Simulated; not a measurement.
System: CeB2C2, a cell derived from the structure in space group 131 by a strain and random displacements, 10 atoms in the cell.

All numbers below come from PBE, all-electron LAPW, point nucleus (development build).

k-mesh 3×3×2 Γ-centred; Fermi–Dirac smearing of 0.15 eV; no spin polarisation; no spin–orbit coupling.

```
CELL_PARAMETERS angstrom
3.85859 0.03979 0.01393
0.03979 3.79072 -0.07171
0.02737 -0.14088 7.55808
ATOMIC_POSITIONS crystal
Ce 0.21470 0.87114 0.57705
Ce 0.20154 0.84292 0.09642
B 0.42261 0.37336 0.83714
B 0.00436 0.37619 0.84531
B 0.72155 0.08845 0.34494
B 0.72018 0.65283 0.33532
C 0.74051 0.04390 0.83667
C 0.70674 0.68588 0.85265
C 0.04219 0.37695 0.34495
C 0.42296 0.38306 0.33654
```

Is the cell under compression or tension, and by how much?

The pressure is 0.84 GPa, so at these settings the cell is compressed and would expand.

Which atom feels the largest force? Give all forces.

C7, 3.323 eV/Å.

```json
{"atom": "Ce1", "Fx (eV/Å)": "0.199", "Fy (eV/Å)": "0.193", "Fz (eV/Å)": "1.175"}
{"atom": "Ce2", "Fx (eV/Å)": "0.646", "Fy (eV/Å)": "1.001", "Fz (eV/Å)": "-0.447"}
{"atom": "B3", "Fx (eV/Å)": "1.862", "Fy (eV/Å)": "-0.444", "Fz (eV/Å)": "0.192"}
{"atom": "B4", "Fx (eV/Å)": "-1.098", "Fy (eV/Å)": "-0.902", "Fz (eV/Å)": "-0.182"}
{"atom": "B5", "Fx (eV/Å)": "0.363", "Fy (eV/Å)": "0.412", "Fz (eV/Å)": "-0.205"}
{"atom": "B6", "Fx (eV/Å)": "0.608", "Fy (eV/Å)": "0.572", "Fz (eV/Å)": "0.131"}
{"atom": "C7", "Fx (eV/Å)": "-1.972", "Fy (eV/Å)": "2.670", "Fz (eV/Å)": "0.162"}
{"atom": "C8", "Fx (eV/Å)": "0.897", "Fy (eV/Å)": "-1.867", "Fz (eV/Å)": "-0.665"}
{"atom": "C9", "Fx (eV/Å)": "0.317", "Fy (eV/Å)": "-0.495", "Fz (eV/Å)": "-0.268"}
{"atom": "C10", "Fx (eV/Å)": "-1.822", "Fy (eV/Å)": "-1.141", "Fz (eV/Å)": "0.108"}
```

The k-mesh is coarse, so these values belong to this mesh and can lie far from the converged ones. The open f shell is treated without spin here, so this is a model state and not the ground state.
